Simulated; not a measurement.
# VN: gaps at several levels of theory

The task, for VN: read the levels at named points of the zone under several functionals.

Program: an electronic-structure code. Level of theory: DFT PBE, scalar-relativistic, plane waves, PAW. These are calculated values, not measurements.

That is the level of the relaxation; later steps name their own.

### Step 1. The structure to begin with

It takes space group Fm-3m (No. 225, cubic). Conventional cell: a = 4.128 Å, b = 4.128 Å, c = 4.128 Å, α = 90.00°, β = 90.00°, γ = 90.00°. V (site symmetry m-3m) is surrounded by 6 N at 2.06 Å. N (site symmetry m-3m) has 6 V at 2.06 Å as nearest neighbours.

As a file:

```
V N
1.0
     0.00000    2.06400    2.06400
     2.06400    0.00000    2.06400
     2.06400    2.06400    0.00000
V N
1 1
Direct
  0.50000 0.50000 0.50000
  0.00000 0.00000 0.00000
```

### Step 2. Probe: one point at the start

input.yaml reads:

```yaml
crystal:
  lattice:
    - [0.0, 2.064, 2.064]
    - [2.064, 0.0, 2.064]
    - [2.064, 2.064, 0.0]
  atoms:
    - { symbol: V, position: [0.5, 0.5, 0.5], spin: 2.0 }
    - { symbol: "N", position: [0.0, 0.0, 0.0] }
basis:
  ecutwfc: 420
kpoints:
  mp_grid: { grid: [8, 8, 8] }
hamiltonian:
  xc: pbe
scf:
  occupations: { method: gaussian, width: 0.1 }
  lower_state_search: "off"
output:
  forces: true
  stress: true
  eigenvalues: true
  populations: true
magnetization:
  spin_polarized: true
```

Launch:

```sh
$ dft run input.yaml --threads 1 --pin off --max-ram 2560MiB --backend cpu --events-out ev --progress --plain --runs-dir out
```

The log of the run, shortened:

```text
[...]
SCF converged after 20 iterations
Magnetization: 0.1331 μB (9.0665 up, 8.9335 down)
Absolute magnetization: 0.1331 μB (∫|ρ↑−ρ↓|, with the PAW one-centre terms)
Spin contamination: 0.0001 ħ² per cell (⟨S²⟩ above its minimum at these occupations)
Per-site moments (μB) at R_I (Å): [(0.10307684173960743, 0.8513999999999999), (0.0038204576798770143, 0.8513999999999999)]
Free energy (F): -3298.353881 eV
[...]
E sigma→0 (E₀):  -3298.348257 eV
Entropy (-TS):   -0.011248 eV (-5.624 meV/atom)
Fermi energy:    18.399688 eV
[...]
--- Forces (eV/Å), atoms counted from 1 ---
  atom   1  V      0.00000000    -0.00000000    -0.00000000
  atom   2  N     -0.00000000     0.00000000    -0.00000000
[...]
--- Stress (GPa, compression-positive) ---
       -2.495036       0.000000      -0.000000
        0.000000      -2.495036       0.000000
        0.000000       0.000000      -2.495036
  P = ⅓ Tr σ = -2.4950 GPa (-24.950 kbar)
--- Band table (eV; the first three rows and the last of 58) ---
  k-point 0 ↑: bands = ["-47.1021", "-20.7371", "-20.7371", "-20.7371", "0.4228", "16.1471", "16.1471", "16.1471", "16.7844", "16.7844", "16.7844", "17.8666", "17.8666", "24.2306"]
[...]
--- Löwdin populations: 2 sites ---
  site symbol       q [e]    m [muB]
     0      V     12.1200     0.1297
     1      N      5.8031     0.0030
  spilling = 0.004274 (of n_electrons = 18.000000)
```

Run time: 2.1 s. Hardware: 1 thread of Arm Neoverse V2, shared host; peak memory 0.26 GiB.

Per atom:

| atom | moment in the atom's sphere (μB) | Löwdin electrons |
| --- | --- | --- |
| V1 | 0.10 | 12.12 |
| N2 | 0.00 | 5.80 |

The probe gives pressure -2.5 GPa, largest force 0.00 eV/Å, gap on this mesh none (metal). The gap decides the next run's mesh: 18×18×18 points.

### Step 3. The relaxation

input.yaml reads:

```yaml
crystal:
  lattice:
    - [0.0, 2.064, 2.064]
    - [2.064, 0.0, 2.064]
    - [2.064, 2.064, 0.0]
  atoms:
    - { symbol: V, position: [0.5, 0.5, 0.5], spin: 0.11 }
    - { symbol: "N", position: [0.0, 0.0, 0.0] }
basis:
  ecutwfc: 420
kpoints:
  mp_grid: { grid: [18, 18, 18] }
hamiltonian:
  xc: pbe
scf:
  occupations: { method: gaussian, width: 0.1 }
output:
  forces: true
  stress: true
  eigenvalues: true
  populations: true
  write_density: true
  write_potential: true
  elf: true
  volumetric_format: npy
magnetization:
  spin_polarized: true
relax:
  adjacent_minimum: "off"
  f_tol: 0.005
  max_steps: 80
  cell: { stress_tol: 0.05 }
```

Launch:

```sh
$ dft run input.yaml --threads 1 --pin off --max-ram 2560MiB --backend cpu --events-out ev --progress --plain --runs-dir out
```

The log of the run:

```text
Warning: RAYON_NUM_THREADS=1 ignored (pool sized by the plan → 1); use --threads N
Engine: dft, aarch64-unknown-linux-gnu
Pseudopotentials: kind: paw
Pseudopotential: V, paw, valence charge 13, recommended cutoff 420 eV (normal), V.paw
Pseudopotential: N, paw, valence charge 5, recommended cutoff 420 eV (normal), N.paw
Functional definition: PBE
  parameter kappa = 0.804
  parameter beta = 0.06672455060314922
  exchange = pbe_x(kappa = kappa, mu = beta*pi^2/3)
  correlation = pbe_c(beta = beta)
Crystal: 2 atoms, lattice volume = 17.586 Å³
Basis set: ecut = 420 eV, 331 PW (Γ), exchange–correlation on 40×40×40 points (8 copies of the dense FFT grid, shifted against one another)
Bands: 14, of which v1, the nominal top of the filled ones, is band 9 counted from 1 (8 counted from 0)
Symmetry: 48 space group operations
Space group: Fm-3m (ITA 225), of the structure as read, at distance tolerance 2.6e-5 Å
Magnetic group: BNS 225.116 (UNI 1618), of the structure as read, at distance tolerance 2.6e-5 Å
k-points: 195 of 5832
Non-local potential: V, projectors of the file, l = 0: 3, l = 1: 2, l = 2: 3, l = 3: 1
Non-local potential: N, projectors of the file, l = 0: 2, l = 1: 2, l = 2: 1
PAW form: soft (Blöchl's): semilocal exchange-correlation on the pseudo side does not see the compensation charge
PAW one-centre angular grid: V, 590 points (default); XC on 64 Gauss nodes
PAW one-centre angular grid: N, 110 points (default); XC on 64 Gauss nodes
Initial density: superposition of atomic densities (chi_scale 0.1, normalization cell, long waves kept (reshape's long-wave potential 0.00 eV rms))
Starting moments: Σ|m| = 0.11 μB on 1 of 2 sites
Initial wavefunctions: pseudopotential atomic-orbital guess
Functional: x = pbe(κ = 0.804, μ = 0.2195149727645171), c = pbe(β = 0.06672455060314922)
SCF iter   1: F=—  HF=-3298.955927 eV  |F-HF|=—  |Δ(HF+E_count)|=         —  Δρ=5.27e-2 (↑5.27e-2 ↓5.08e-2)  dr2=2.13e0  dr2_m=5.85e-4  M=0.076 μB ∫|m|=0.080 μB  β_m=0.30  ethr=3.10e-3  ⟨swp⟩=4.3  Hψ=25099  notcnv=0
Mixer restart at iter 1: flushing history
preconditioner: auto → none  [metal: Δε(μ)=0.002 eV  Ē_g=11.203 eV  σ=0.100 eV  W_gap=0.01  n_scr=8 (ndim 8)  ℏωp=28.0 eV  f_vac=0.000  D(μ)=1.43/eV (n_scr^D=14)  sad-step TF]
SCF iter   2: F=—  HF=-3298.116039 eV  |F-HF|=—  |Δ(HF+E_count)|=   8.40e-1  Δρ=2.33e-2 (↑2.33e-2 ↓2.25e-2)  dr2=3.80e-1  dr2_m=2.48e-4  M=0.075 μB ∫|m|=0.080 μB  β_m=0.40  ethr=3.10e-3  ⟨swp⟩=2.1  Hψ=10461  notcnv=0  defer=252
SCF iter   3: F=—  HF=-3298.083943 eV  |F-HF|=—  |Δ(HF+E_count)|=   3.21e-2  Δρ=1.37e-2 (↑1.31e-2 ↓1.37e-2)  dr2=6.43e-2  dr2_m=1.64e-4  M=0.065 μB ∫|m|=0.074 μB  β_m=0.67  ethr=2.11e-3  ⟨swp⟩=2.4  Hψ=8065  notcnv=0  defer=254
SCF iter   4: F=—  HF=-3298.327779 eV  |F-HF|=—  |Δ(HF+E_count)|=         —  Δρ=7.06e-3 (↑3.72e-3 ↓7.06e-3)  dr2=1.11e-2  dr2_m=1.70e-3  M=0.020 μB ∫|m|=0.026 μB  β_m=0.67  ethr=3.57e-4  ⟨swp⟩=3.0  Hψ=12633  notcnv=0  defer=231
Mixer restart at iter 4: flushing history
SCF iter   5: F=—  HF=-3298.356702 eV  |F-HF|=—  |Δ(HF+E_count)|=   2.89e-2  Δρ=4.44e-3 (↑4.44e-3 ↓2.15e-3)  dr2=6.29e-3  dr2_m=4.70e-4  M=0.013 μB ∫|m|=0.017 μB  β_m=0.57  ethr=6.18e-5  ⟨swp⟩=2.1  Hψ=10289  notcnv=0  defer=231
SCF iter   6: F=—  HF=-3298.354309 eV  |F-HF|=—  |Δ(HF+E_count)|=   2.39e-3  Δρ=2.87e-3 (↑1.22e-3 ↓2.87e-3)  dr2=2.54e-3  dr2_m=2.25e-4  M=0.011 μB ∫|m|=0.014 μB  β_m=0.58  ethr=3.49e-5  ⟨swp⟩=2.7  Hψ=10036  notcnv=0  defer=229
SCF iter   7: F=—  HF=-3298.356321 eV  |F-HF|=—  |Δ(HF+E_count)|=   2.01e-3  Δρ=1.50e-3 (↑6.56e-4 ↓1.50e-3)  dr2=4.72e-4  dr2_m=9.84e-5  M=0.007 μB ∫|m|=0.009 μB  β_m=0.69  ethr=1.41e-5  ⟨swp⟩=1.6  Hψ=6709  notcnv=0  defer=226
SCF iter   8: F=—  HF=-3298.356956 eV  |F-HF|=—  |Δ(HF+E_count)|=   6.35e-4  Δρ=3.61e-4 (↑3.31e-4 ↓3.61e-4)  dr2=3.01e-6  dr2_m=1.84e-5  M=0.003 μB ∫|m|=0.003 μB  β_m=0.79  ethr=2.62e-6  ⟨swp⟩=2.1  Hψ=7457  notcnv=0  defer=226
SCF iter   9: F=—  HF=-3298.356987 eV  |F-HF|=—  |Δ(HF+E_count)|=   3.02e-5  Δρ=2.62e-4 (↑2.62e-4 ↓8.80e-5)  dr2=1.96e-5  dr2_m=1.61e-6  M=0.001 μB ∫|m|=0.001 μB  β_m=0.74  ethr=1.67e-8  ⟨swp⟩=2.3  Hψ=9368  notcnv=0  defer=226
SCF iter  10: F=—  HF=-3298.356980 eV  |F-HF|=—  |Δ(HF+E_count)|=   6.22e-6  Δρ=4.06e-5 (↑4.06e-5 ↓3.05e-5)  dr2=9.23e-7  dr2_m=4.61e-9  M=0.000 μB ∫|m|=0.000 μB  β_m=0.87  ethr=1.67e-8  ⟨swp⟩=2.0  Hψ=9009  notcnv=0  defer=226
SCF iter  11: F=—  HF=-3298.356980 eV  |F-HF|=—  |Δ(HF+E_count)|=   9.77e-8  Δρ=8.06e-6 (↑8.06e-6 ↓1.99e-6)  dr2=1.65e-8  dr2_m=2.02e-9  M=0.000 μB ∫|m|=0.000 μB  β_m=0.94  ethr=5.13e-9  ⟨swp⟩=2.3  Hψ=7010  notcnv=0  defer=226
SCF iter  12: F=—  HF=-3298.356980 eV  |F-HF|=—  |Δ(HF+E_count)|=  2.97e-10  Δρ=3.75e-7 (↑3.75e-7 ↓3.35e-7)  dr2=8.13e-11  dr2_m=4.10e-12  M=-0.000 μB ∫|m|=0.000 μB  β_m=0.97  ethr=9.18e-11  ⟨swp⟩=2.5  Hψ=7894  notcnv=0  defer=226
SCF iter  13: F=-3298.356980 eV  HF=-3298.356980 eV  |F-HF|=4.77e-11  |Δ(HF+E_count)|=  2.68e-11  Δρ=2.69e-7 (↑2.69e-7 ↓2.57e-7)  dr2=5.39e-11  dr2_m=1.11e-13  M=-0.000 μB ∫|m|=0.000 μB  ethr=1.00e-12  ⟨swp⟩=5.6  Hψ=24674  notcnv=0
WARN: the starting moments were not kept: the SCF closed with an absolute magnetisation of 7.2e-7 μB, where they sum to 0.11 μB in size (1 site). That is at most 0.1 of that sum. Measured as dr2_m measures the in/out step, that magnetisation stands 4.5e-13 eV from none, at or under the dr2_threshold of 1.0e-7 eV: it is no larger than a step whose dr2_m would equal this threshold. The system may hold no moment; this SCF shows only that its start led to no more than that. To try another start: raise the starting moments (crystal.atoms[].spin, magnetization.per_species, magnetization.initial_magnetization, or on a non-collinear deck that types none of these the spinor_matrix: blocks that start its atoms; where the total moment is fixed, keep their sum and leave initial_magnetization as it is; typed ones take the place of any that the run laid by itself, positive ones on a crystal's lanthanoids without a Hubbard term where scf.initial_density.shell_occupations: [] is typed) or, if the notice of its spin-set hold's release reads "site moments contracting" or "site moments show no strong build", lengthen the hold (scf.mixing.spin_hold: { on: { confirm: 4 } }). Each may lead to a state that holds a moment. A second SCF, from the converged charge density, with the starting moments and any scf.initial_density.shell_occupations laid on it anew, would have followed, and was not run: the deck does not ask for one (magnetization.retry_lost_moments is false, the default). To let it run, set magnetization.retry_lost_moments: true and run the deck again, where that key's refused combinations let it; where memory then withholds it, that run's warning says so.
SCF 1 converged in 13 iterations: F = -3298.356980 eV  dr2 = 5.39e-11
relax step   1: F+E_penalty+E_count = -3298.35698023 eV  Δ(F+E_penalty+E_count) = +0.000e0 eV  max|allowed force component| = 2.860e-29 eV/Å  Δτ_max = 0.0000 Å  P = -2.597 GPa  Ω = 17.586 Å³  (13 SCF iters, dr2 threshold 1.00e-7 eV, accepted)
[... 16 lines left out ...]
relax step   2: F+E_penalty+E_count = -3298.35840822 eV  Δ(F+E_penalty+E_count) = -1.428e-3 eV  max|allowed force component| = 9.335e-29 eV/Å  Δτ_max = 0.0000 Å  P = -0.848 GPa  Ω = 17.487 Å³  energy of the carried Pulay correction = +3.690e-4 eV  (8 SCF iters, dr2 threshold 2.00e-7 eV, accepted)
[... 13 lines left out ...]
relax step   3: F+E_penalty+E_count = -3298.35871066 eV  Δ(F+E_penalty+E_count) = -3.024e-4 eV  max|allowed force component| = 2.003e-29 eV/Å  Δτ_max = 0.0000 Å  P = +0.010 GPa  Ω = 17.440 Å³  energy of the carried Pulay correction = +5.473e-4 eV  (8 SCF iters, dr2 threshold 2.00e-7 eV, accepted)
[... 13 lines left out ...]
relax step   4: F+E_penalty+E_count = -3298.35819678 eV  Δ(F+E_penalty+E_count) = +5.139e-4 eV  max|allowed force component| = 1.440e-29 eV/Å  Δτ_max = 0.0000 Å  P = -0.033 GPa  Ω = 17.440 Å³  stress off target by 3.26e-2 GPa  SCF on the basis re-selected at this cell (its energy is not comparable with the rows above)  (8 SCF iters)
basis re-selected at this cell: Δ(F+E_penalty+E_count) = +5.139e-4 eV, ΔP = -0.043 GPa vs the last step (what re-selecting the basis moved, of the pressure what is left beyond the Pulay correction that the steps carried, after the strain that the cell walked since its last selection, with what the two solves' SCF thresholds leave and, on support functions, any second-order correction that the steps lacked; it is no measure of the basis error at this ecutwfc). This SCF's stress stands 3.26e-2 GPa from its target on what of the cell is left free (relax.cell.stress_tol is 5.00e-2 GPa) and its largest allowed force component is 1.44e-29 eV/Å (relax.f_tol is 5.00e-3 eV/Å): within both
SCF converged after 8 iterations
Magnetization: 0.0000 μB (9.0000 up, 9.0000 down)
Absolute magnetization: 0.0000 μB (∫|ρ↑−ρ↓|, with the PAW one-centre terms)
Spin contamination: 0.0000 ħ² per cell (⟨S²⟩ above its minimum at these occupations)
Per-site moments (μB) at R_I (Å): [(1.4053661859949486e-8, 0.8490455851515061), (-1.9389924718090185e-9, 0.8490455851515061)]
Free energy (F): -3298.358197 eV
Harris-Foulkes:  -3298.358197 eV  (|F-HF|=0.00e0)
Internal energy: -3298.351013 eV  (E = F + TS)
E sigma→0 (E₀):  -3298.354605 eV
Entropy (-TS):   -0.007184 eV (-3.592 meV/atom)
Fermi energy:    18.543323 eV
--- Per-component energies (eV) ---
  E_band       = -102.003069
  E_kinetic    = 469.753872
  E_local      = -953.096829  (includes V_loc(G=0)·N_el)
  E_nonlocal   = -1.529245
  E_hartree    = 421.098891
  E_xc         = -191.767169
  E_vxc        = -243.532203  (∫ρ·V_xc dr)
  E_paw        = -1239.388095  (= ΣΔE_a)
  E_vpaw       = -215.796783  (= ΣTr[D̂ρ^β])
  E_aug_tail   = 0.000343  (compensation charges beyond the density's cutoff)
  E_ewald      = -1803.422781
  E_smearing   = -0.007184  (= −TS)
  E_closure    = 0.000000  (closes the sum)
  Σ components = -3298.358197   (vs F -3298.358197, Δ=0.00e0)
--- Forces (eV/Å), atoms counted from 1 ---
  atom   1  V      0.00000000    -0.00000000    -0.00000000
  atom   2  N     -0.00000000     0.00000000    -0.00000000
  max |Σ_I F_I| component: 2.80e-29 eV/Å
--- Stress (GPa, compression-positive) ---
       -0.032592      -0.000000      -0.000000
       -0.000000      -0.032592      -0.000000
       -0.000000      -0.000000      -0.032592
  P = ⅓ Tr σ = -0.0326 GPa (-0.326 kbar)
--- Band table (eV; the first three rows and the last of 390) ---
  k-point 0 ↑: bands = ["-46.8644", "-20.4954", "-20.4954", "-20.4954", "0.5402", "16.3057", "16.3057", "16.3057", "17.0035", "17.0035", "17.0035", "18.0786", "18.0786", "24.5240"]
  k-point 1 ↑: bands = ["-46.8622", "-20.5111", "-20.4969", "-20.4969", "0.6037", "15.8055", "15.9095", "15.9095", "17.1188", "17.1188", "17.3244", "18.4553", "18.4553", "24.6918"]
  k-point 2 ↑: bands = ["-46.8557", "-20.5559", "-20.5009", "-20.5009", "0.7903", "14.9302", "15.2247", "15.2247", "17.3053", "17.3053", "17.7183", "19.2336", "19.2336", "25.1364"]
  k-point 194 ↓: bands = ["-46.7651", "-20.8149", "-20.7695", "-20.6720", "2.7741", "12.1729", "12.4434", "12.6056", "18.3272", "18.9761", "19.7706", "20.6893", "21.4263", "30.6951"]
--- Relaxed structure (3 steps of the walk, 3 accepted, 1 SCFs on fresh bases) ---
  F+E_penalty+E_count = -3298.35819678 eV   max|allowed force component| = 1.440e-29 eV/Å   (the final SCF, on the basis selected at the relaxed cell)
  cell:  # Å, volume = 17.4402 Å³
    - [-1.6097195826579335e-35, 2.058292327640015, 2.058292327640015]
    - [2.058292327640015, -1.5286116098686772e-34, 2.058292327640015]
    - [2.058292327640015, 2.058292327640015, -6.148034096918112e-34]
  atoms:
    - { symbol: V, position: [0.5, 0.5, 0.5] }
    - { symbol: N, position: [1.518726551522473e-36, -1.518726551511865e-36, -2.0047190480359726e-36] }
--- Löwdin populations: 2 sites ---
  site symbol       q [e]    m [muB]
     0      V     12.1237     0.0000
     1      N      5.7994    -0.0000
  spilling = 0.004268 (of n_electrons = 18.000000)
```

Run time: 27 s. Hardware: 1 thread of Arm Neoverse V2, shared host; peak memory 0.38 GiB.

Step by step:

| step | energy from step 1 (eV/cell) | largest force component (eV/Å) | pressure (GPa) | volume (Å³) |
| --- | --- | --- | --- | --- |
| 1 | 0.0000 | 0.0000 | -2.60 | 17.59 |
| 2 | -0.0014 | 0.0000 | -0.85 | 17.49 |
| 3 | -0.0017 | 0.0000 | 0.01 | 17.44 |
| 4 | -0.0012 | 0.0000 | -0.03 | 17.44 |

Step 1 is the start. Step 4 repeats the geometry before it on a plane-wave basis chosen anew for that cell, so its energy need not be comparable with the rows above.

Lengths and angles in the start's conventional setting:

|  | before | after | change |
| --- | --- | --- | --- |
| a (Å) | 4.128 | 4.117 | -0.3 % |
| b (Å) | 4.128 | 4.117 | -0.3 % |
| c (Å) | 4.128 | 4.117 | -0.3 % |
| volume (Å³/atom) | 8.79 | 8.72 | -0.8 % |
| shortest distance (Å) | 2.064 | 2.058 | -0.3 % |
| space group (0.01 Å) | Fm-3m | Fm-3m | same |

Forces and stress were held to the start's 48 operations: a distortion of lower symmetry was not tested.

By site:

| atom | Löwdin electrons |
| --- | --- |
| V1 | 12.12 |
| N2 | 5.80 |

Axes a, b and c in the maps are those of this run's conventional cell (a, b, c = 4.117, 4.117, 4.117 Å).

Density in a lattice plane of the grid's cell (edges 4.12 and 4.12 Å, at 0.000 of the third edge), which holds V and N.

Values in e/Å³, 12 rows by 12 columns:
```
 3.18  2.33  0.97  0.49  1.46  6.20 10.24  6.19  1.46  0.49  0.97  2.33
 1.32  0.97  0.50  0.31  0.49  1.46  2.36  1.46  0.49  0.31  0.50  0.97
 0.62  0.49  0.31  0.24  0.31  0.49  0.62  0.49  0.31  0.24  0.31  0.49
 2.36  1.46  0.49  0.31  0.50  0.97  1.32  0.97  0.50  0.31  0.49  1.46
10.24  6.20  1.46  0.49  0.97  2.33  3.18  2.33  0.97  0.49  1.46  6.19
15.55 10.24  2.36  0.62  1.32  3.18  3.53  3.18  1.32  0.62  2.36 10.24
10.24  6.19  1.46  0.49  0.97  2.33  3.18  2.33  0.97  0.49  1.46  6.20
 2.36  1.46  0.49  0.31  0.50  0.97  1.32  0.97  0.50  0.31  0.49  1.46
 0.62  0.49  0.31  0.24  0.31  0.49  0.62  0.49  0.31  0.24  0.31  0.49
 1.32  0.97  0.50  0.31  0.49  1.46  2.36  1.46  0.49  0.31  0.50  0.97
 3.18  2.33  0.97  0.49  1.46  6.19 10.24  6.20  1.46  0.49  0.97  2.33
 3.53  3.18  1.32  0.62  2.36 10.24 15.55 10.24  2.36  0.62  1.32  3.18
```
Columns run along the first of these edges and rows up along the second, over one cell in 12 and 12 even steps from the bottom left corner. Atoms in the plane (fractional): V at (0.00, 0.50), V at (0.50, 0.00), N at (0.00, 0.00), N at (0.50, 0.50).

ELF in the same plane.

Ten even steps from '0' (0.01) to '9' (0.79):
```
247996324899899842369974
789996213689998631269998
999975212356665321257999
777653211122222111235677
332222222223333222222233
222111235677777653211122
665321257999999975212356
998631269998789996213689
899842369974247996324899
889852369961016996325898
899842369974247996324899
998631269998789996213689
665321257999999975212356
222111235677777653211122
333222222233332222222223
777653211122222111235677
999975212356665321257999
789996213689998631269998
247996324899899842369974
016996325898889852369961
```
Columns run along the first of these edges and rows up along the second, over one cell in 24 and 20 even steps from the bottom left corner. Atoms in the plane (fractional): V at (0.00, 0.50), V at (0.50, 0.00), N at (0.00, 0.00), N at (0.50, 0.50).

Both are smooth fields of the valence electrons: close to the nuclei they are not physical.

Maxima of ELF outside the ion cores: 0.81 in the shell around N, 0.7 Å from N.

(Continued in part 2 of 2.)
